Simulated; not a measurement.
Input

```yaml
crystal:
  lattice:
    - [3.1057292063, 0.0, 0.0]
    - [0.0, 3.1057292063, 0.0]
    - [0.0, 0.0, 3.1057292063]
  atoms:
    - { symbol: Sb, position: [0.0, 0.0, 0.0] }
hamiltonian:
  xc: pbe
  pseudopotentials:
    kind: paw
    paw:
      Sb: "pseudopotentials/Sb.paw"
basis:
  ecutwfc: 420
  fft_grid_basis: typed
kpoints:
  mp_grid: { grid: [17, 17, 17], shift: [0, 0, 0] }
magnetization:
  spin_polarized: false
scf:
  occupations: { method: fermi_dirac, width: 0.1 }
```

and its output:

```
Engine: dft, x86_64-unknown-linux-gnu
Pseudopotentials: kind: paw
Pseudopotential: Sb, paw, valence charge 15, recommended cutoff 420 eV (normal) 
Functional definition: PBE
  parameter kappa = 0.804
  parameter beta = 0.06672455060314922
  exchange = pbe_x(kappa = kappa, mu = beta*pi^2/3)
  correlation = pbe_c(beta = beta)
Crystal: 1 atoms, lattice volume = 29.956 Å³
Basis set: ecut = 420 eV, 587 PW (Γ)
Bands: 12, of which v1, the nominal top of the filled ones, is band 8 counted from 1 (7 counted from 0)
Symmetry: 48 space group operations
Space group: Pm-3m (ITA 221), of the structure as read, at distance tolerance 3.1e-5 Å
k-points: 165 of 4913
Non-local potential: Sb, projectors of the file, l = 0: 2, l = 1: 2, l = 2: 2, l = 3: 2
PAW form: soft (Blöchl's): semilocal exchange-correlation on the pseudo side does not see the compensation charge
PAW one-centre angular grid: Sb, 590 points (default); XC on 64 Gauss nodes
Initial density: superposition of atomic densities (neutral atoms: chi_scale 0, normalization atom), corrected by the library's trained network
Initial wavefunctions: pseudopotential atomic-orbital guess
Functional: x = pbe(κ = 0.804, μ = 0.2195149727645171), c = pbe(β = 0.06672455060314922)
SCF iter   1: F=—  HF=-6484.448244 eV  |F-HF|=—  |Δ(HF+E_count)|=         —  Δρ=5.96e-4  dr2=3.70e-5  ethr=1.77e-3  ⟨swp⟩=5.1  Hψ=11630  notcnv=0
SCF iter   2: F=—  HF=-6484.447599 eV  |F-HF|=—  |Δ(HF+E_count)|=   6.45e-4  Δρ=2.66e-4  dr2=1.36e-5  ethr=2.46e-7  ⟨swp⟩=2.9  Hψ=4763  notcnv=0
SCF iter   3: F=—  HF=-6484.447615 eV  |F-HF|=—  |Δ(HF+E_count)|=   1.65e-5  Δρ=1.28e-4  dr2=2.17e-6  ethr=9.06e-8  ⟨swp⟩=2.0  Hψ=3171  notcnv=0
SCF iter   4: F=—  HF=-6484.447626 eV  |F-HF|=—  |Δ(HF+E_count)|=   1.03e-5  Δρ=5.13e-5  dr2=5.03e-7  ethr=1.45e-8  ⟨swp⟩=2.0  Hψ=3217  notcnv=0
iter 5 did not close the SCF: its close was put off for the readings that it lacked (scf_convergence_deferred on its scf_iter line)
SCF iter   5: F=-6484.447625 eV  HF=-6484.447625 eV  |F-HF|=5.30e-8  |Δ(HF+E_count)|=   1.70e-7  Δρ=1.56e-5  dr2=4.00e-8  ethr=3.35e-9  ⟨swp⟩=2.0  Hψ=3125  notcnv=0
SCF iter   6: F=-6484.447625 eV  HF=-6484.447625 eV  |F-HF|=1.92e-9  |Δ(HF+E_count)|=   2.76e-8  Δρ=3.30e-6  dr2=1.52e-9  ethr=2.67e-10  ⟨swp⟩=1.0  Hψ=5827  notcnv=0
SCF 1 converged in 6 iterations: F = -6484.447625 eV  dr2 = 1.52e-9
SCF converged after 6 iterations
Free energy (F): -6484.447625 eV
Harris-Foulkes:  -6484.447625 eV  (|F-HF|=1.92e-9)
Internal energy: -6484.429062 eV  (E = F + TS)
E sigma→0 (E₀):  -6484.438344 eV
Entropy (-TS):   -0.018563 eV (-18.563 meV/atom)
Fermi energy:    9.901863 eV
--- Per-component energies (eV) ---
  E_band       = -167.803698
  E_kinetic    = 206.548287
  E_local      = -1572.970847  (includes V_loc(G=0)·N_el)
  E_nonlocal   = 362.047637
  E_hartree    = 713.396598
  E_xc         = -138.315926
  E_vxc        = -96.081911  (∫ρ·V_xc dr)
  E_paw        = -4575.189698  (= ΣΔE_a)
  E_vpaw       = -494.138186  (= ΣTr[D̂ρ^β])
  E_aug_tail   = -0.000002  (compensation charges beyond the density's cutoff)
  E_ewald      = -1479.945111
  E_smearing   = -0.018563  (= −TS)
  E_closure    = 0.000000  (closes the sum)
  Σ components = -6484.447625   (vs F -6484.447625, Δ=0.00e0)
```

Command:

```sh
dft run input.yaml --threads 1 --pin off --max-ram 3584MiB --backend cpu --events-out ev --progress --plain --runs-dir out
```

On 1 thread of Intel(R) Xeon(R) Platinum 8259CL CPU @ 2.50GHz (Skylake/Cascade Lake) (shared host) this took about 3.4 s of wall time and 3.4 s of CPU time.
